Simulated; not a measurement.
# Dielectric response of BaTiO3 (001), TiO2 faces films, part 2 of 6

How well do thin perovskite BaTiO3 (001), TiO2 faces films screen a perpendicular field?

Plane-wave DFT, PBEsol, built-in PAW.

So far. Step 2 (Relaxation, 13 atoms, units 2): The gap is 0.94 eV, with the valence edge 5.54 eV and the conduction edge 4.60 eV under the upper vacuum level.

**3. Single point on the relaxed film, 13 atoms, units 2**

The film was relaxed beforehand; a single point on the relaxed positions gives its levels and potential.

File input.yaml:

```yaml
crystal:
  lattice:
    - [4.0, 0.0, 0.0]
    - [0.0, 4.0, 0.0]
    - [0.0, 0.0, 26.0]
  atoms:
    - { symbol: Ti, position: [0.5, 0.5, 0.3527077469] }
    - { symbol: O, position: [0.0, 0.5, 0.3489000403] }
    - { symbol: O, position: [0.5, 0.0, 0.3489000403] }
    - { symbol: Ba, position: [0.0, 0.0, 0.420682251] }
    - { symbol: O, position: [0.5, 0.5, 0.4238275538] }
    - { symbol: Ti, position: [0.5, 0.5, 0.5000000005] }
    - { symbol: O, position: [0.0, 0.5, 0.4999999994] }
    - { symbol: O, position: [0.5, 0.0, 0.4999999994] }
    - { symbol: Ba, position: [0.0, 0.0, 0.5793177458] }
    - { symbol: O, position: [0.5, 0.5, 0.5761724471] }
    - { symbol: Ti, position: [0.5, 0.5, 0.6472922549] }
    - { symbol: O, position: [0.0, 0.5, 0.6510999603] }
    - { symbol: O, position: [0.5, 0.0, 0.6510999603] }
kpoints:
  mp_grid: { grid: [8, 8, 1] }
hamiltonian:
  xc: pbesol
scf:
  occupations: { method: fixed }
  convergence: { dr2_threshold: 1.0e-09 }
efield:
  axis: 3
  dipole_correction: true
  ramp_position: 0.97
  ramp_width: 0.06
output:
  eigenvalues: true
  write_potential: true
  write_density: true
  volumetric_format: npy
```

Run with:

```console
dft run input.yaml --threads 16 --pin off --max-ram 32768MiB --backend cpu --events-out ev --progress --plain --runs-dir out
```

Numbers of over 12 decimals in the logs are rounded to 6 here.

The log of the run:

```text
[...]
Crystal: 13 atoms, lattice volume = 416.000 Å³
Basis set: ecut = 420 eV, 8151 PW (Γ)
Bands: 65, of which v1, the nominal top of the filled ones, is band 52 counted from 1 (51 counted from 0)
Symmetry: 8 space group operations
k-points: 15 of 64
[...]
SCF iter   1: F=—  HF=-23652.293219 eV  |F-HF|=—  |Δ(HF+E_count)|=         —  Δρ=1.04e-2  dr2=4.14e-1  ethr=1.77e-3  p=-0.000 e·Å  D=-9.52e-11 V/Å  ΔV_dip=0.00 eV  dr2_dipole=2.25e-8  V_vac-E_F(+/−)=5.27/5.27 eV  ⟨swp⟩=5.0  Hψ=3734  notcnv=0  defer=142
[...]
SCF iter  13: F=-23652.209810 eV  HF=-23652.209810 eV  |F-HF|=2.91e-10  |Δ(HF+E_count)|=  2.98e-10  Δρ=3.37e-7  dr2=5.04e-10  ethr=1.00e-12  p=-0.000 e·Å  D=-9.13e-8 V/Å  ΔV_dip=0.00 eV  dr2_dipole=1.17e-12  V_vac-E_F(+/−)=5.54/5.54 eV  ⟨swp⟩=17.5  Hψ=4913  notcnv=0
SCF 1 converged in 13 iterations: F = -23652.209810 eV  dr2 = 5.04e-10
[...]
SCF converged after 13 iterations
Free energy (F): -23652.209810 eV
[...]
Internal energy: -23652.209810 eV  (E = F + TS)
E sigma→0 (E₀):  -23652.209810 eV
Fermi energy:    0.604895 eV
Dipole field:    D = 0.000001 V/Å  (p = 0.000002 e·Å, saw-weighted, corrected)
Work function:   Φ+ = 5.5398 eV   Φ− = 5.5398 eV
[...]
--- Band table (eV; the first three rows and the last of 15) ---
  k-point 0: bands = [... 48 lower, -0.0437, -0.0437, 0.0017, 0.0017, 1.5441, 1.6443, 1.6443, 2.0377, ... 9 higher]
  k-point 1: bands = [... 48 lower, -0.2729, -0.2601, -0.2296, -0.2267, 1.6484, 1.8586, 1.9206, 2.3665, ... 9 higher]
  k-point 2: bands = [... 48 lower, -0.6988, -0.6389, -0.5036, -0.4262, 1.6768, 2.4800, 2.5177, 2.6974, ... 9 higher]
  k-point 14: bands = [... 48 lower, -0.4537, -0.1306, 0.6037, 0.6049, 3.3343, 3.3343, 3.7989, 3.8668, ... 9 higher]
```

Elapsed: 4.8 s, on 16 threads of Arm Neoverse V2, shared host; peak memory 2 GiB; 71 s of CPU time.

Numbers from this step:

- gap on the k-mesh: 0.9392 eV
- dipole along the normal: 2.11e-6 e·Å

Running mean over 4.0 Å of the planar mean; the ramp of the sawtooth is left out. Table of electron's electrostatic potential energy less the highest filled level by z:

```csv
z (Å),electron's electrostatic potential energy less the highest filled level (eV)
4,5.54
5,5.54
6,5.45
7,3.66
8,0.675
9,-2.26
10,-4.87
11,-5.74
12,-5.41
13,-5.16
14,-5.41
15,-5.74
16,-4.87
17,-2.26
18,0.675
19,3.66
20,5.45
21,5.54
22,5.54
```

The gap is 0.94 eV, with the valence edge 5.54 eV and the conduction edge 4.60 eV under the upper vacuum level.

**4. Atoms held, 13 atoms, units 2, field 0.05 V/Å**

A sawtooth potential applies the field, turning back in the middle of the vacuum. With the dipole correction the typed value is the field outside the slab. The induced dipole is small, so the SCF threshold is tight.

input.yaml: that of step 3 with these lines changed.

```diff
@@ -25,3 +25,3 @@
   occupations: { method: fixed }
-  convergence: { dr2_threshold: 1.0e-09 }
+  convergence: { dr2_threshold: 1.0e-10 }
 efield:
@@ -31,4 +31,4 @@
   ramp_width: 0.06
+  amplitude: 0.05
 output:
-  eigenvalues: true
   write_potential: true
```

The log of the run:

```text
[...]
Crystal: 13 atoms, lattice volume = 416.000 Å³
Basis set: ecut = 420 eV, 8151 PW (Γ)
Bands: 65, of which v1, the nominal top of the filled ones, is band 52 counted from 1 (51 counted from 0)
Symmetry: 8 space group operations
k-points: 15 of 64
[...]
SCF iter   1: F=—  HF=-23670.536790 eV  |F-HF|=—  |Δ(HF+E_count)|=         —  Δρ=1.20e-1  dr2=7.19e1  ethr=3.10e-3  p=0.047 e·Å  D=2.05e-2 V/Å  ΔV_dip=-0.53 eV  dr2_dipole=4.17e-4  V_vac-E_F(+/−)=12.79/12.14 eV  ⟨swp⟩=6.4  Hψ=4015  notcnv=0  defer=141
[...]
SCF iter  18: F=-23652.210758 eV  HF=-23652.210758 eV  |F-HF|=2.91e-11  |Δ(HF+E_count)|=  5.09e-11  Δρ=1.09e-7  dr2=4.29e-11  ethr=1.00e-12  p=0.038 e·Å  D=1.65e-2 V/Å  ΔV_dip=-0.43 eV  dr2_dipole=1.81e-13  V_vac-E_F(+/−)=5.87/5.11 eV  ⟨swp⟩=15.9  Hψ=4891  notcnv=0
SCF 1 converged in 18 iterations: F = -23652.210758 eV  dr2 = 4.29e-11
[...]
SCF converged after 18 iterations
[...]
Free energy (F): -23652.210758 eV
[...]
Internal energy: -23652.210758 eV  (E = F + TS)
E sigma→0 (E₀):  -23652.210758 eV
Fermi energy:    0.634003 eV
Dipole field:    D = 0.016496 V/Å  (p = 0.037923 e·Å, saw-weighted, corrected)
Work function:   not extracted (applied field tilts the vacuum); planar V_es + V_field profile in the machine report
[...]
--- Band table (eV; the first three rows and the last of 15) ---
  k-point 0: bands = [... 48 lower, -0.0578, -0.0578, 0.0157, 0.0157, 1.5440, 1.6439, 1.6439, 2.0155, ... 9 higher]
  k-point 1: bands = [... 48 lower, -0.2867, -0.2773, -0.2130, -0.2125, 1.6481, 1.8585, 1.9201, 2.3396, ... 9 higher]
  k-point 2: bands = [... 48 lower, -0.7100, -0.6277, -0.5118, -0.4178, 1.6764, 2.4799, 2.5172, 2.6968, ... 9 higher]
  k-point 14: bands = [... 48 lower, -0.4529, -0.1307, 0.5744, 0.6340, 3.3339, 3.3339, 3.7988, 3.8642, ... 9 higher]
```

Elapsed: 5.8 s, on 16 threads; peak memory 2 GiB; 87 s of CPU time.

This step gave:

```
gap on the k-mesh       : 0.9100 eV
dipole along the normal : 0.03792 e·Å
```

The dipole is 0.0379 e·Å, and the gap on the mesh 0.910 eV.

**5. Single point, 13 atoms, units 2, field -0.05 V/Å**

input.yaml: that of step 4 with these lines changed.

```diff
@@ -31,3 +31,3 @@
   ramp_width: 0.06
-  amplitude: 0.05
+  amplitude: -0.05
 output:
```

The log of the run:

```text
[...]
Crystal: 13 atoms, lattice volume = 416.000 Å³
Basis set: ecut = 420 eV, 8151 PW (Γ)
Bands: 65, of which v1, the nominal top of the filled ones, is band 52 counted from 1 (51 counted from 0)
Symmetry: 8 space group operations
k-points: 15 of 64
[...]
k-point 0: bands = [... 48 lower, -0.0578, -0.0578, 0.0157, 0.0157, 1.5440, 1.6439, 1.6439, 2.0155, ... 9 higher]
  k-point 1: bands = [... 48 lower, -0.2867, -0.2773, -0.2130, -0.2125, 1.6481, 1.8585, 1.9201, 2.3396, ... 9 higher]
  k-point 2: bands = [... 48 lower, -0.7100, -0.6277, -0.5118, -0.4178, 1.6764, 2.4799, 2.5172, 2.6968, ... 9 higher]
  k-point 14: bands = [... 48 lower, -0.4529, -0.1307, 0.5744, 0.6340, 3.3339, 3.3339, 3.7988, 3.8642, ... 9 higher]
[key lines of the parts left out:]
SCF converged after 18 iterations
Free energy (F): -23652.210758 eV
Fermi energy:    0.634003 eV
Dipole field:    D = -0.016496 V/Å  (p = -0.037923 e·Å, saw-weighted, corrected)
```

Elapsed: 5.8 s, on 16 threads; peak memory 2 GiB; 86 s of CPU time.

The dipole is -0.0379 e·Å, and the gap on the mesh 0.910 eV.

**6. Response with the atoms held, 13 atoms, units 2**

This step: plane-wave DFT, PBEsol, built-in PAW; response to a field along the normal, atoms held.

The two fields give this film's response with the atoms held: the electronic part.

This step gave:

```yaml
equivalent_conductor_thickness_p_eps_0ae: 8.578 Å
distance_between_the_outer_atoms: 7.857 Å
thickness: 10 Å
```

Local field over the applied field, running mean. From the potentials at -0.05 and 0.05 V/Å; running mean over 4.0 Å, taken twice. Local field over applied field against z:

| z (Å) | local field over applied field |
| --- | --- |
| 4.5 | 0.952 |
| 5.0 | 0.962 |
| 5.5 | 0.927 |
| 6.0 | 0.879 |
| 6.5 | 0.818 |
| 7.0 | 0.744 |
| 7.5 | 0.658 |
| 8.0 | 0.565 |
| 8.5 | 0.471 |
| 9.0 | 0.387 |
| 9.5 | 0.315 |
| 10.0 | 0.258 |
| 10.5 | 0.214 |
| 11.0 | 0.184 |
| 11.5 | 0.168 |
| 12.0 | 0.161 |
| 12.5 | 0.159 |
| 13.0 | 0.158 |
| 13.5 | 0.159 |
| 14.0 | 0.161 |
| 14.5 | 0.168 |
| 15.0 | 0.184 |
| 15.5 | 0.214 |
| 16.0 | 0.258 |
| 16.5 | 0.315 |
| 17.0 | 0.387 |
| 17.5 | 0.471 |
| 18.0 | 0.565 |
| 18.5 | 0.658 |
| 19.0 | 0.744 |
| 19.5 | 0.818 |
| 20.0 | 0.879 |
| 20.5 | 0.927 |
| 21.0 | 0.962 |
| 21.5 | 0.952 |

Electrons, planar mean, per unit field. Induced electron density against z:

```
z (Å)  induced electron density (e/Å³ per V/Å)
  4.5                                   2.3e-6
  5.0                                   7.9e-6
  5.5                                   2.6e-5
  6.0                                   8.3e-5
  6.5                                   2.4e-4
  7.0                                   6.9e-4
  7.5                                  0.00172
  8.0                                  0.00330
  8.5                                  0.00325
  9.0                                   5.3e-4
  9.5                                  -6.6e-4
 10.0                                   7.1e-5
 10.5                                   5.9e-4
 11.0                                  -1.1e-4
 11.5                                 -0.00100
 12.0                                  -3.5e-4
 12.5                                  0.00131
 13.0                                        0
 13.5                                 -0.00131
 14.0                                   3.5e-4
 14.5                                  0.00100
 15.0                                   1.1e-4
 15.5                                  -5.9e-4
 16.0                                  -7.1e-5
 16.5                                   6.6e-4
 17.0                                  -5.3e-4
 17.5                                 -0.00325
 18.0                                 -0.00330
 18.5                                 -0.00172
 19.0                                  -6.9e-4
 19.5                                  -2.4e-4
 20.0                                  -8.3e-5
 20.5                                  -2.6e-5
 21.0                                  -7.9e-6
 21.5                                  -2.3e-6
```

By hand: between -0.05 and 0.05 V/Å the dipole changes by 0.07585 e·Å, a slope of 0.7585 e·Å²/V. A perfect conductor of thickness t has p = ε₀AEt, so t = 180.95 × 0.7585 / 16.000 = 8.58 Å (e/ε₀ = 180.95 V·Å, A in Å²).

The induced dipole is that of a conductor 8.58 Å thick.

**7. Field on, atoms free, 13 atoms, field 0.03 V/Å**

This step: plane-wave DFT, PBEsol, built-in PAW.

Now the atoms may follow the field. A weak field makes forces of meV/Å to tens of meV/Å, so the force tolerance is set well below the usual one.

input.yaml: that of step 5 with these lines changed.

```diff
@@ -31,3 +31,6 @@
   ramp_width: 0.06
-  amplitude: -0.05
+  amplitude: 0.03
+relax:
+  f_tol: 0.0006
+  max_steps: 70
 output:
```

The log of the run:

```text
[...]
Crystal: 13 atoms, lattice volume = 416.000 Å³
Basis set: ecut = 420 eV, 8151 PW (Γ), exchange–correlation on 54×54×360 points (8 copies of the dense FFT grid, shifted against one another)
Bands: 65, of which v1, the nominal top of the filled ones, is band 52 counted from 1 (51 counted from 0)
Symmetry: 8 space group operations
k-points: 15 of 64
[...]
SCF iter   1: F=—  HF=-23670.533370 eV  |F-HF|=—  |Δ(HF+E_count)|=         —  Δρ=1.20e-1  dr2=7.20e1  ethr=3.10e-3  p=0.028 e·Å  D=1.23e-2 V/Å  ΔV_dip=-0.32 eV  dr2_dipole=1.47e-4  V_vac-E_F(+/−)=12.67/12.28 eV  ⟨swp⟩=6.3  Hψ=3891  notcnv=0  defer=139
[...]
SCF iter  17: F=-23652.209584 eV  HF=-23652.209584 eV  |F-HF|=6.91e-11  |Δ(HF+E_count)|=  6.91e-11  Δρ=1.37e-7  dr2=7.91e-11  ethr=1.00e-12  p=0.023 e·Å  D=9.90e-3 V/Å  ΔV_dip=-0.26 eV  dr2_dipole=2.66e-12  V_vac-E_F(+/−)=5.74/5.28 eV  ⟨swp⟩=6.5  Hψ=6243  notcnv=0
SCF 1 converged in 17 iterations: F = -23652.209584 eV  dr2 = 7.91e-11
[...]
relax step   1: F+E_penalty+E_count = -23652.20958401 eV  Δ(F+E_penalty+E_count) = +0.000e0 eV  max|allowed force component| = 3.397e-2 eV/Å  Δτ_max = 0.0000 Å  (17 SCF iters, accepted)
[...]
SCF iter  11: F=-23652.209435 eV  HF=-23652.209435 eV  |F-HF|=4.37e-11  |Δ(HF+E_count)|=  2.91e-11  Δρ=7.05e-8  dr2=1.36e-11  ethr=1.00e-12  p=0.030 e·Å  D=1.32e-2 V/Å  ΔV_dip=-0.34 eV  dr2_dipole=1.42e-12  V_vac-E_F(+/−)=5.69/5.32 eV  ⟨swp⟩=7.7  Hψ=5233  notcnv=0
SCF 2 converged in 11 iterations: F = -23652.209435 eV  dr2 = 1.36e-11
relax step   2: F+E_penalty+E_count = -23652.20943454 eV  Δ(F+E_penalty+E_count) = +1.495e-4 eV  max|allowed force component| = 4.462e-2 eV/Å  Δτ_max = 0.0047 Å  (11 SCF iters, rejected (line search))
SCF iter   1: F=—  HF=-23652.209451 eV  |F-HF|=—  |Δ(HF+E_count)|=         —  Δρ=1.09e-4  dr2=2.50e-4  ethr=4.41e-6  p=0.030 e·Å  D=1.32e-2 V/Å  ΔV_dip=-0.34 eV  dr2_dipole=1.05e-4  V_vac-E_F(+/−)=5.70/5.33 eV  ⟨swp⟩=2.8  Hψ=1635  notcnv=0  defer=164
[...]
SCF iter  10: F=-23652.209630 eV  HF=-23652.209630 eV  |F-HF|=7.28e-12  |Δ(HF+E_count)|=  2.18e-11  Δρ=1.01e-7  dr2=5.36e-11  ethr=1.00e-12  p=0.027 e·Å  D=1.16e-2 V/Å  ΔV_dip=-0.30 eV  dr2_dipole=1.10e-11  V_vac-E_F(+/−)=5.73/5.32 eV  ⟨swp⟩=7.3  Hψ=5296  notcnv=0
SCF 3 converged in 10 iterations: F = -23652.209630 eV  dr2 = 5.36e-11
relax step   3: F+E_penalty+E_count = -23652.20962990 eV  Δ(F+E_penalty+E_count) = -4.589e-5 eV  max|allowed force component| = 1.649e-2 eV/Å  Δτ_max = 0.0010 Å  (10 SCF iters, accepted)
[...]
relax step   4: F+E_penalty+E_count = -23652.20963882 eV  Δ(F+E_penalty+E_count) = -8.916e-6 eV  max|allowed force component| = 9.092e-3 eV/Å  Δτ_max = 0.0004 Å  (8 SCF iters, accepted)
[...]
relax step   5: F+E_penalty+E_count = -23652.20962084 eV  Δ(F+E_penalty+E_count) = +1.798e-5 eV  max|allowed force component| = 2.775e-2 eV/Å  Δτ_max = 0.0014 Å  (9 SCF iters, rejected (line search))
SCF iter   1: F=—  HF=-23652.209417 eV  |F-HF|=—  |Δ(HF+E_count)|=         —  Δρ=6.82e-5  dr2=8.04e-5  ethr=5.78e-7  p=0.029 e·Å  D=1.24e-2 V/Å  ΔV_dip=-0.32 eV  dr2_dipole=2.95e-5  V_vac-E_F(+/−)=5.72/5.33 eV  ⟨swp⟩=2.0  Hψ=1515  notcnv=0  defer=153
[...]
SCF iter   8: F=-23652.209645 eV  HF=-23652.209645 eV  |F-HF|=2.11e-10  |Δ(HF+E_count)|=  2.22e-10  Δρ=1.53e-7  dr2=8.55e-11  ethr=1.00e-12  p=0.027 e·Å  D=1.17e-2 V/Å  ΔV_dip=-0.30 eV  dr2_dipole=1.42e-12  V_vac-E_F(+/−)=5.74/5.32 eV  ⟨swp⟩=8.0  Hψ=5612  notcnv=0
SCF 6 converged in 8 iterations: F = -23652.209645 eV  dr2 = 8.55e-11
relax step   6: F+E_penalty+E_count = -23652.20964465 eV  Δ(F+E_penalty+E_count) = -5.833e-6 eV  max|allowed force component| = 6.257e-5 eV/Å  Δτ_max = 0.0005 Å  (8 SCF iters, accepted)
NSCF: frozen V_eff on 15 k-points
[...]
SCF converged after 8 iterations
[...]
Free energy (F): -23652.209645 eV
[...]
Internal energy: -23652.209645 eV  (E = F + TS)
E sigma→0 (E₀):  -23652.209645 eV
Fermi energy:    0.604778 eV
Dipole field:    D = 0.011654 V/Å  (p = 0.026792 e·Å, saw-weighted, corrected)
Work function:   not extracted (applied field tilts the vacuum); planar V_es + V_field profile in the machine report
[...]
--- Forces (eV/Å), atoms counted from 1 ---
  atom   1  Ti     0.00000000     0.00000000    -0.00004249
  atom   2  O     -0.00000000     0.00000000    -0.00001736
  atom   3  O     -0.00000000     0.00000000    -0.00001736
  atom   4  Ba    -0.00000000     0.00000000     0.00002149
  atom   5  O     -0.00000000     0.00000000     0.00001915
  atom   6  Ti    -0.00000000     0.00000000     0.00006348
  atom   7  O     -0.00000000     0.00000000    -0.00000605
  atom   8  O     -0.00000000     0.00000000    -0.00000605
  atom   9  Ba    -0.00000000     0.00000000    -0.00000711
  atom  10  O     -0.00000000     0.00000000     0.00003562
  atom  11  Ti    -0.00000000     0.00000000    -0.00000158
  atom  12  O     -0.00000000     0.00000000    -0.00001497
  atom  13  O      0.00000000     0.00000000    -0.00001497
  max |Σ_I F_I| component: 1.18e-5 eV/Å
--- Band table (eV; the first three rows and the last of 15) ---
  k-point 0: bands = [... 48 lower, -0.0438, -0.0438, 0.0017, 0.0017, 1.5441, 1.6443, 1.6443, 2.0377, ... 9 higher]
  k-point 1: bands = [... 48 lower, -0.2730, -0.2602, -0.2297, -0.2267, 1.6485, 1.8587, 1.9206, 2.3665, ... 9 higher]
  k-point 2: bands = [... 48 lower, -0.6989, -0.6389, -0.5037, -0.4263, 1.6768, 2.4800, 2.5177, 2.6974, ... 9 higher]
  k-point 14: bands = [... 48 lower, -0.4537, -0.1307, 0.6036, 0.6048, 3.3343, 3.3343, 3.7989, 3.8669, ... 9 higher]
--- Relaxed structure (6 steps of the walk, 4 accepted, 0 SCFs on fresh bases) ---
  F+E_penalty+E_count = -23652.20964465 eV   max|allowed force component| = 6.257e-5 eV/Å
  atoms:
    - { symbol: Ti, position: [0.5, 0.5, 0.352733] }
    - { symbol: O, position: [0, 0.5, 0.348875] }
    - { symbol: O, position: [0.5, 0.0, 0.348875] }
    - { symbol: Ba, position: [0, 0.0, 0.420701] }
    - { symbol: O, position: [0.5, 0.5, 0.423823] }
    - { symbol: Ti, position: [0.5, 0.5, 0.500040] }
    - { symbol: O, position: [0, 0.5, 0.499994] }
    - { symbol: O, position: [0.5, 0.0, 0.499994] }
    - { symbol: Ba, position: [0, 0.0, 0.579336] }
    - { symbol: O, position: [0.5, 0.5, 0.576168] }
    - { symbol: Ti, position: [0.5, 0.5, 0.647315] }
    - { symbol: O, position: [0, 0.5, 0.651073] }
    - { symbol: O, position: [0.5, 0.0, 0.651073] }
```

Elapsed: 18 s, on 16 threads; peak memory 2.1 GiB; 4.4 min of CPU time.

Hardly anything moved in the relaxation; the energy changed by under 0.2 meV an atom.

Numbers from this step:

```yaml
gap_on_the_k_mesh: 0.9393 eV
dipole_along_the_normal: 0.02679 e·Å
```

The relaxation took 6 steps and lowered the energy by 6.1e-5 eV; the largest force on the free atoms ends at 6.3e-5 eV/Å.

The dipole is 0.0268 e·Å, and the gap on the mesh 0.939 eV.

**8. Relaxing in the field, 13 atoms, field -0.03 V/Å**

The opposite sign, again from the field-free geometry; the difference of the two cancels what relaxes without a field.

input.yaml: that of step 7 with these lines changed.

```diff
@@ -31,3 +31,3 @@
   ramp_width: 0.06
-  amplitude: 0.03
+  amplitude: -0.03
 relax:
```

The log of the run:

```text
[...]
Crystal: 13 atoms, lattice volume = 416.000 Å³
Basis set: ecut = 420 eV, 8151 PW (Γ), exchange–correlation on 54×54×360 points (8 copies of the dense FFT grid, shifted against one another)
Bands: 65, of which v1, the nominal top of the filled ones, is band 52 counted from 1 (51 counted from 0)
Symmetry: 8 space group operations
k-points: 15 of 64
[...]
- { symbol: Ba, position: [0, 0.0, 0.420664] }
    - { symbol: O, position: [0.5, 0.5, 0.423832] }
    - { symbol: Ti, position: [0.5, 0.5, 0.499960] }
    - { symbol: O, position: [0, 0.5, 0.500006] }
    - { symbol: O, position: [0.5, 0.0, 0.500006] }
    - { symbol: Ba, position: [0, 0.0, 0.579299] }
    - { symbol: O, position: [0.5, 0.5, 0.576177] }
    - { symbol: Ti, position: [0.5, 0.5, 0.647267] }
    - { symbol: O, position: [0, 0.5, 0.651125] }
    - { symbol: O, position: [0.5, 0.0, 0.651125] }
[key lines of the parts left out:]
SCF converged after 8 iterations
Free energy (F): -23652.209645 eV
Fermi energy:    0.604778 eV
Dipole field:    D = -0.011654 V/Å  (p = -0.026792 e·Å, saw-weighted, corrected)
```

It took 18 s on 16 threads; peak memory 2.2 GiB; 4.4 min of CPU time.

Hardly anything moved in the relaxation; the energy changed by under 0.2 meV an atom.

The relaxation took 6 steps and lowered the energy by 6.1e-5 eV; the largest force on the free atoms ends at 6.3e-5 eV/Å.

The dipole is -0.0268 e·Å, and the gap on the mesh 0.939 eV.

**9. Response with the atoms relaxed, 13 atoms, units 2**

This step: plane-wave DFT, PBEsol, built-in PAW; response to a field along the normal, atoms relaxed.

The two relaxed runs give the static response.

Numbers from this step:

```
equivalent conductor thickness p/(ε₀AE) : 10.10 Å
```

Local field over the applied field, running mean. From the potentials at -0.03 and 0.03 V/Å; running mean over 4.0 Å, taken twice. Table of local field over applied field by z:

z (Å), local field over applied field and a bar from the least value:
```
        5      0.952 ##############################
        6      0.860 ###########################
        7      0.701 ######################
        8      0.485 ###############
        9      0.292 ##########
       10      0.121 ####
       11      0.037 ##
       12      0.015 #
       13     -0.014 
       14      0.015 #
       15      0.037 ##
       16      0.121 ####
       17      0.292 ##########
       18      0.485 ###############
       19      0.701 ######################
       20      0.860 ###########################
       21      0.952 ##############################
```

The induced dipole is that of a conductor 10.10 Å thick.

[end of part 2 of 6]

[Logs are printed without paths, hosts, clocks, repeated set-up lines and the standing remarks that a program may print on its own settings, such as how far it seeks lower states.]

[Hosts, paths, dates, database ids (printed as entryN), source tags and the programs' standing remarks are cut or masked in the printed files.]

[Maps of the electrostatic potential energy from the program leave out the sawtooth potential of an applied field or a dipole correction, so their vacuum need not be flat; planar profiles and work functions include it.]
